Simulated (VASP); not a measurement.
# InGaN2 (P3m1) in VASP: a series of runs

The runs below take InGaN2 through relaxation of cell and atoms, single point, with PBE.

Everything below comes from runs of VASP 6.6.1. Logs are shortened: lines on timing, memory, paths and dates and some standing lists are left out, and cuts for length are marked.

## (1) Starting point

Symmetry: P3m1, No. 156, trigonal system. The conventional cell has a = 3.367 Å, b = 3.367 Å, c = 10.888 Å, α = 90.00°, β = 90.00°, γ = 120.00°. Around In (site symmetry 3m) lie 4 N at 2.05 to 2.06 Å. In (site symmetry 3m) is surrounded by 4 N at 2.05 to 2.06 Å. Ga (site symmetry 3m) has 4 N at 2.05 to 2.06 Å as nearest neighbours. Ga (site symmetry 3m) has 4 N at 2.05 to 2.06 Å as nearest neighbours. N (site symmetry 3m) has 4 In at 2.05 to 2.06 Å as nearest neighbours. Around N (site symmetry 3m) lie 4 Ga at 2.05 to 2.06 Å. Around N (site symmetry 3m) lie 1 In at 2.05 Å and 3 Ga at 2.06 Å. N (site symmetry 3m) has 1 Ga at 2.05 Å and 3 In at 2.06 Å as nearest neighbours.

The cell comes from a database or a generator and needn't be the stable form of this composition.

## (2) Relaxation of cell and atoms, PBE

INCAR

```
SYSTEM = InGaN2
  PREC = Accurate
  ENCUT = 600
  EDIFF = 1E-6
  ISMEAR = 0
  SIGMA = 0.1
  LREAL = .FALSE.
  LASPH = .TRUE.
  NELM = 100
  ALGO = Fast
  ISIF = 3
  LWAVE = .FALSE.
  LCHARG = .FALSE.
  GGA = PE
  IBRION = 2
  NSW = 100
  EDIFFG = -0.05
```

KPOINTS

```
Automatic mesh
0
G
  6 6 2
  0 0 0
```

POSCAR

```
InGaN2
1.0
    3.3670000000      0.0000000000      0.0000000000
   -1.6835000000      2.9159075345      0.0000000000
    0.0000000000      0.0000000000     10.8880000000
In Ga N
2 2 4
Direct
    0.3333333300      0.6666666700      0.0000000000
    0.6666666700      0.3333333300      0.2500000000
    0.3333333300      0.6666666700      0.5000000000
    0.6666666700      0.3333333300      0.7500000000
    0.3333333300      0.6666666700      0.1885000000
    0.3333333300      0.6666666700      0.6885000000
    0.6666666700      0.3333333300      0.4385000000
    0.6666666700      0.3333333300      0.9385000000
```

Potentials or basis: VASP PAW PBE potentials, release 64 (In_d, Ga_d, N).

Started as:

```
cat potpaw_PBE.64/In_d/POTCAR potpaw_PBE.64/Ga_d/POTCAR potpaw_PBE.64/N/POTCAR > POTCAR
mpirun -np 1 vasp_std > vasp.out
```

OUTCAR:

```text
SYSTEM = InGaN2
   PREC = Accurate
   ENCUT = 600
   EDIFF = 1E-6
   ISMEAR = 0
   LREAL = .FALSE.
   LASPH = .TRUE.
   NELM = 100
   ISIF = 3
   GGA = PE
   IBRION = 2
   NSW = 100
   EDIFFG = -0.05

 ion  position               nearest neighbor table
   1  0.333  0.667  0.000-   5 2.05   8 2.06   8 2.06   8 2.06   2 3.34   4 3.34   4 3.34   2 3.34
                             4 3.34   2 3.34
   2  0.667  0.333  0.250-   7 2.05   5 2.06   5 2.06   5 2.06   3 3.34   1 3.34   1 3.34   3 3.34
                             3 3.34   1 3.34
   3  0.333  0.667  0.500-   6 2.05   7 2.06   7 2.06   7 2.06   2 3.34   2 3.34   2 3.34
   4  0.667  0.333  0.750-   8 2.05   6 2.06   6 2.06   6 2.06   1 3.34   1 3.34   1 3.34
   5  0.333  0.667  0.188-   1 2.05   2 2.06   2 2.06   2 2.06
   6  0.333  0.667  0.688-   3 2.05   4 2.06   4 2.06   4 2.06
   7  0.667  0.333  0.438-   2 2.05   3 2.06   3 2.06   3 2.06
   8  0.667  0.333  0.938-   4 2.05   1 2.06   1 2.06   1 2.06

  LATTYP: Found a hexagonal cell.
 ALAT       =     3.3670000000
 C/A-ratio  =     3.2337392337

  Lattice vectors:

 A1 = (   3.3670000000,   0.0000000000,   0.0000000000)
 A2 = (  -1.6835000000,   2.9159075345,   0.0000000000)
 A3 = (   0.0000000000,   0.0000000000,  10.8880000000)

Analysis of symmetry for initial positions (statically):
=====================================================================
 Subroutine PRICEL returns:
 Original cell was already a primitive cell.

 Routine SETGRP: Setting up the symmetry group for a
 hexagonal supercell.

 Subroutine GETGRP returns: Found  6 space group operations
 (whereof  6 operations were pure point group operations)
 out of a pool of 24 trial point group operations.

The static configuration has the point symmetry C_3v.

Analysis of symmetry for dynamics (positions and initial velocities):
=====================================================================
 Subroutine PRICEL returns:
 Original cell was already a primitive cell.

 Routine SETGRP: Setting up the symmetry group for a
 hexagonal supercell.

 Subroutine GETGRP returns: Found  6 space group operations
 (whereof  6 operations were pure point group operations)
 out of a pool of 24 trial point group operations.

The dynamic configuration has the point symmetry C_3v.

 Subroutine INISYM returns: Found  6 space group operations
 (whereof  6 operations are pure point group operations),
 and found     1 'primitive' translations

----------------------------------------------------------------------------------------

                                     Primitive cell

  volume of cell :     106.8969

  direct lattice vectors                    reciprocal lattice vectors
     3.367000000  0.000000000  0.000000000     0.297000297  0.171473201  0.000000000
    -1.683500000  2.915907535  0.000000000     0.000000000  0.342946403  0.000000000
     0.000000000  0.000000000 10.888000000     0.000000000  0.000000000  0.091844232

  length of vectors
     3.367000000  3.367000000 10.888000000     0.342946403  0.342946403  0.091844232

  position of ions in fractional coordinates (direct lattice)
     0.333333330  0.666666670  0.000000000
     0.666666670  0.333333330  0.250000000
     0.333333330  0.666666670  0.500000000
     0.666666670  0.333333330  0.750000000
     0.333333330  0.666666670  0.188500000
     0.333333330  0.666666670  0.688500000
     0.666666670  0.333333330  0.438500000
     0.666666670  0.333333330  0.938500000

  ion indices of the primitive-cell ions
   primitive index   ion index
                 1           1
                 2           2
                 3           3
                 4           4
                 5           5
                 6           6
                 7           7
                 8           8

----------------------------------------------------------------------------------------

 KPOINTS: Automatic mesh

Automatic generation of k-mesh.
 Grid dimensions read from file:
 generate k-points for:    6    6    2

 Generating k-lattice:

  Cartesian coordinates                     Fractional coordinates (reciprocal lattice)
     0.049500050  0.028578867  0.000000000     0.166666667  0.000000000  0.000000000
     0.000000000  0.057157734  0.000000000     0.000000000  0.166666667  0.000000000
     0.000000000  0.000000000  0.045922116     0.000000000  0.000000000  0.500000000

  Length of vectors
     0.057157734  0.057157734  0.045922116

  Shift w.r.t. Gamma in fractional coordinates (k-lattice)
     0.000000000  0.000000000  0.000000000

 Subroutine IBZKPT returns following result:
 ===========================================

 Found     14 irreducible k-points:

 Following reciprocal coordinates:
            Coordinates               Weight
  0.000000  0.000000  0.000000      1.000000
  0.166667  0.000000  0.000000      6.000000
  0.333333  0.000000  0.000000      6.000000
  0.500000  0.000000  0.000000      3.000000
  0.166667  0.166667  0.000000      6.000000
  0.333333  0.166667  0.000000     12.000000
  0.333333  0.333333  0.000000      2.000000
  0.000000  0.000000  0.500000      1.000000
  0.166667  0.000000  0.500000      6.000000
  0.333333  0.000000  0.500000      6.000000
  0.500000  0.000000  0.500000      3.000000
  0.166667  0.166667  0.500000      6.000000
  0.333333  0.166667  0.500000     12.000000
  0.333333  0.333333  0.500000      2.000000
   k-points           NKPTS =     14   k-points in BZ     NKDIM =     14   number of bands    NBANDS=     43
   number of dos      NEDOS =    301   number of ions     NIONS =      8
   total plane-waves  NPLWV =  70560
   dimension x,y,z NGX =    28 NGY =   28 NGZ =   90
   dimension x,y,z NGXF=    56 NGYF=   56 NGZF=  180
   ions per type =               2   2   4
   NGX,Y,Z   is equivalent  to a cutoff of  13.83, 13.83, 13.74 a.u.
   NGXF,Y,Z  is equivalent  to a cutoff of  27.65, 27.65, 27.48 a.u.
 SYSTEM =  InGaN2
   PREC   = accura    normal or accurate (medium, high low for compatibility)
   ISTART =      0    job   : 0-new  1-cont  2-samecut
   ICHARG =      2    charge: 1-file 2-atom 10-const
   ISPIN  =      1    spin polarized calculation?
   LNONCOLLINEAR =      F non collinear calculations
   LSORBIT =      F    spin-orbit coupling
   LASPH  =      T    aspherical Exc in radial PAW
   ENCUT  =  600.0 eV  44.10 Ry    6.64 a.u.   6.72  6.72 21.75*2*pi/ulx,y,z
   NELM   =    100;   NELMIN=  2; NELMDL= -5     # of ELM steps
   EDIFF  = 0.1E-05   stopping-criterion for ELM
   LREAL  =      F    real-space projection
   EDIFFG = -.5E-01   stopping-criterion for IOM
   NSW    =    100    number of steps for IOM
   IBRION =      2    ionic relax: 0-MD 1-quasi-New 2-CG
   NFREE  =      1    steps in history (QN), initial steepest desc. (CG)
   ISIF   =      3    stress and relaxation
   ISYM   =      2    0-nonsym 1-usesym 2-fastsym
   POTIM  = 0.5000    time-step for ionic-motion
   TEBEG  =    0.0;   TEEND  =   0.0 temperature during run
   PSTRESS=    0.0 pullay stress
   NELECT =      72.0000    total number of electrons
   NUPDOWN=      -1.0000    fix difference up-down
   EMIN   =  10.00;   EMAX   =-10.00  energy-range for DOS
   EFERMI =   0.00;   METHOD = LEGACY
   ISMEAR =     0;   SIGMA  =   0.10  broadening in eV -4-tet -1-fermi 0-gaus
   EFERMI_NEDOS =   21; number of points for ismear=-14 and -15
   IALGO  =     68    algorithm
   IMIX   =      4    mixing-type and parameters
     AMIX     =   0.40;   BMIX     =  1.00
     AMIX_MAG =   1.60;   BMIX_MAG =  1.00
  volume/ion in A,a.u.               =      13.36        90.17
  Fermi-wavevector in a.u.,A,eV,Ry     =   1.435040  2.711832 28.019019  2.059340
  Thomas-Fermi vector in A             =   2.554382
   LORBIT       =      0    0 simple, 1 ext, 2 COOP (PROOUT), +10 PAW based schemes
   GGA     = PE    functional components
   LHFCALC =     F    Hartree Fock is set to
   AEXX    =    0.0000 exact exchange contribution
   IVDW    =     0    specifies the selected vdW correction
   LEPSILON=     F    determine dielectric tensor
   LRPA    =     F    only Hartree local field effects (RPA)
 conjugate gradient relaxation of ions
 non-spin polarized calculation
 RMM-DIIS sequential band-by-band and
 Gauss-broadening in eV      SIGMA  =   0.10
  energy-cutoff  :      600.00
  volume of cell :      106.90
 maximum number of plane-waves:      3607
 NGX is ok and might be reduce to    28
   NGX = 13   NGY = 13   NGZ = 43

--------------------------------------- Ionic step        1  -------------------------------------------

 number of electron      72.0000004 magnetization

 Free energy of the ion-electron system (eV)
  ---------------------------------------------------
  ext. energy  EPLUGINS =         0.00000000
  ---------------------------------------------------
  free energy    TOTEN  =       -44.40302230 eV

  energy without entropy =      -44.40291649  energy(sigma->0) =      -44.40296940

------------------------ aborting loop because EDIFF is reached ----------------------------------------

  FORCE on cell =-STRESS in cart. coord.  units (eV):
  Direction    XX          YY          ZZ          XY          YZ          ZX
  --------------------------------------------------------------------------------------
  -------------------------------------------------------------------------------------
  Total        5.7267427      5.7267427      6.4805425      0.0000000     -0.0000000      0.0000000
  in kB       85.8327999     85.8327999     97.1308002      0.0000000     -0.0000000      0.0000000
  external PRESSURE =      89.5988000 kB  Pullay stress =       0.0000000 kB
[... 107 lines left out ...]
  FREE ENERGIE OF THE ION-ELECTRON SYSTEM (eV)
  ---------------------------------------------------
  free  energy   TOTEN  =       -44.8051087847 eV

  energy  without entropy=      -44.8034284121  energy(sigma->0) =      -44.80426860

[... ionic steps 4 to 9 ...]

--------------------------------------- Ionic step       10  -------------------------------------------

 number of electron      72.0000008 magnetization

------------------------ aborting loop because EDIFF is reached ----------------------------------------

  FORCE on cell =-STRESS in cart. coord.  units (eV):
  Direction    XX          YY          ZZ          XY          YZ          ZX
  --------------------------------------------------------------------------------------
  -------------------------------------------------------------------------------------
  Total       -0.0397440     -0.0397440      0.0020260      0.0000000      0.0000000      0.0000000
  in kB       -0.5726277     -0.5726277      0.0291897      0.0000000      0.0000000      0.0000000
  external PRESSURE =      -0.3720219 kB  Pullay stress =       0.0000000 kB
[... 69 lines left out ...]
  energy  without entropy=      -45.1171949677  energy(sigma->0) =      -45.11797150

--------------------------------------- Ionic step       12  -------------------------------------------

 number of electron      72.0000009 magnetization

 Free energy of the ion-electron system (eV)
  ---------------------------------------------------
  ext. energy  EPLUGINS =         0.00000000
  ---------------------------------------------------
  free energy    TOTEN  =       -45.11901267 eV

  energy without entropy =      -45.11740159  energy(sigma->0) =      -45.11820713

 E-fermi :   5.9423     XC(G=0): -10.9666

 val. band max:        5.8491773744   @ k =   0.0000   0.0000   0.0000
 cond. band min:       5.9876560164   @ k =   0.0000   0.0000   0.0000
 fundamental gap:      0.1384786420
 Fermi energy:         5.9423463490

 k-point     1 :       0.0000    0.0000    0.0000
  band No.  band energies     occupation
      1      -9.4046      2.00000
      2      -9.1166      2.00000
      3      -9.0713      2.00000
      4      -9.0117      2.00000
      5      -7.9762      2.00000
      6      -7.9762      2.00000
[... 668 lines left out ...]
  FREE ENERGIE OF THE ION-ELECTRON SYSTEM (eV)
  ---------------------------------------------------
  free  energy   TOTEN  =       -45.1190126682 eV

  energy  without entropy=      -45.1174015940  energy(sigma->0) =      -45.11820713

 reached required accuracy - stopping structural energy minimisation
```

It took 18 min on 1 thread of AMD EPYC 7R13 (Zen 3), shared host; peak memory 0.27 GiB.

Results:

```yaml
Free_energy: -45.1190 eV
Relaxed_volume: 13.90 Å³/atom
Relaxed_cell: a = 3.398 Å, b = 3.398 Å, c = 11.118 Å, α = 90.00°, β = 90.00°, γ = 120.00°
Space_group_after_relaxing_to_0.05_Å: P3m1 (No. 156)
Energy_gained_by_relaxing: 89.5 meV/atom
Ionic_steps: 12
Pressure_after_relaxing: 0.1 GPa
Largest_force_after_relaxing: 0.020 eV/Å
Band_gap_on_the_k_mesh: 0.14 eV, direct
```

Forces in eV/Å, atoms in the order of the input:
```
In   0.000  0.000 -0.003
In   0.000  0.000 -0.004
Ga   0.000  0.000 -0.008
Ga   0.000  0.000 -0.001
N    0.000  0.000  0.020
N    0.000  0.000  0.002
N    0.000  0.000 -0.013
N    0.000  0.000  0.008
```

Stress tensor (GPa, compression positive):
```
0.09 0.00 0.00
0.00 0.09 0.00
0.00 0.00 0.23
```

Step by step:
| step | energy change (eV) | largest force (eV/Å) | pressure (GPa) | volume (Å³) |
| --- | --- | --- | --- | --- |
| 1 | 0.0000 | 2.5138 | 8.96 | 106.90 |
| 2 | -0.3219 | 1.0982 | -6.99 | 118.88 |
| 3 | -0.4021 | 0.9708 | -2.92 | 114.86 |
| 4 | -0.5874 | 0.6553 | -1.59 | 113.16 |
| 5 | -0.6848 | 0.7741 | 0.87 | 110.96 |
| 6 | -0.6993 | 0.5735 | -0.30 | 111.53 |
| 7 | -0.7142 | 0.1225 | -0.06 | 111.29 |
| 8 | -0.7157 | 0.0510 | -0.01 | 111.22 |
| 9 | -0.7157 | 0.0591 | -0.02 | 111.22 |
| 10 | -0.7157 | 0.0739 | -0.04 | 111.20 |
| 11 | -0.7157 | 0.0631 | 0.00 | 111.21 |
| 12 | -0.7160 | 0.0198 | 0.14 | 111.20 |

Final structure:
```
CELL_PARAMETERS angstrom
3.39843 0.00000 0.00000
-1.69921 2.94313 0.00000
0.00000 0.00000 11.11793
ATOMIC_POSITIONS crystal
In 0.33333 0.66667 0.99043
In 0.66667 0.33333 0.26029
Ga 0.33333 0.66667 0.51179
Ga 0.66667 0.33333 0.74197
N 0.33333 0.66667 0.18547
N 0.33333 0.66667 0.68871
N 0.66667 0.33333 0.45825
N 0.66667 0.33333 0.91708
```

Caveat: spin-orbit coupling is left out, which moves the levels of the heavy elements; the relaxation stopped at a loose force limit of 0.05 eV/Å, so its end isn't a converged minimum. As with any semilocal functional, this PBE gap is likely too small.

## (3) Single point, PBE

This run uses another cell than the first one, of 13.89 Å³/atom, 1.039 times its volume.

INCAR

```
SYSTEM = InGaN2
ALGO     = Fast           ! electronic algorithm
EDIFF    = 1E-7           ! SCF threshold, eV
ENCUT    = 520            ! plane-wave cutoff, eV
GGA      = PE             ! functional
ISIF     = 2              ! what is computed and relaxed
ISMEAR   = 0              ! smearing method
LASPH    = .TRUE.         ! aspherical terms in the spheres
LCHARG   = .FALSE.        ! write CHGCAR
LREAL    = .FALSE.        ! projectors in reciprocal space
LWAVE    = .FALSE.        ! write WAVECAR
NBANDS   = 46             ! bands
NELM     = 100            ! most SCF steps
PREC     = Accurate       ! precision mode
SIGMA    = 0.01           ! smearing width, eV
```

KPOINTS

```
k-points
0
G
  12 12 4
  0 0 0
```

POSCAR

```
InGaN2
1.0
    3.3963502315      0.0000000000      0.0000000000
   -1.6981751157      2.9413255806      0.0000000000
    0.0000000000      0.0000000000     11.1229792543
In Ga N
2 2 4
Direct
    0.3333333333      0.6666666667     -0.0094461073
    0.6666666667      0.3333333333      0.2603624536
    0.3333333333      0.6666666667      0.5116786064
    0.6666666667      0.3333333333      0.7419538519
    0.3333333333      0.6666666667      0.1855933293
    0.3333333333      0.6666666667      0.6886351026
    0.6666666667      0.3333333333      0.4581334041
    0.6666666667      0.3333333333      0.9170893594
```

Potentials or basis: VASP PAW PBE potentials, release 64 (In_d, Ga_d, N).

Started as:

```
cat potpaw_PBE.64/In_d/POTCAR potpaw_PBE.64/Ga_d/POTCAR potpaw_PBE.64/N/POTCAR > POTCAR
mpirun -np 1 vasp_std > vasp.out
```

It took 16 min on 1 thread of Intel Xeon Platinum 8488C (Sapphire Rapids), shared host; peak memory 0.45 GiB.

It converged, with:

```yaml
Free_energy: -45.1326 eV
Pressure: 0.3 GPa
Largest_force: 0.022 eV/Å
Band_gap_on_the_k_mesh: 0.12 eV, direct
```

Forces on the atoms (eV/Å):
```
In   0.000  0.000 -0.002
In   0.000  0.000 -0.006
Ga   0.000  0.000  0.011
Ga   0.000  0.000  0.022
N    0.000  0.000  0.005
N    0.000  0.000 -0.017
N    0.000  0.000 -0.004
N    0.000  0.000 -0.009
```

Levels at points of the mesh, in eV from the valence-band top:
```
           k point  band 33  band 34  band 35  band 36  band 37  band 38  band 39  band 40
(0.00, 0.00, 0.00)    -0.41    -0.35     0.00     0.00     0.12     2.48     2.77     3.18
(0.50, 0.00, 0.00)    -1.90    -1.85    -1.66    -0.90     3.25     3.41     4.15     4.41
(0.00, 0.00, 0.50)    -0.34    -0.34    -0.03    -0.03     1.34     1.72     2.71     3.40
(0.50, 0.00, 0.50)    -1.84    -1.56    -1.37    -1.02     3.09     3.38     3.94     4.66
```

Caveat: spin-orbit coupling is left out, which moves the levels of the heavy elements. PBE gaps usually lie below the measured ones, often by a third to a half.
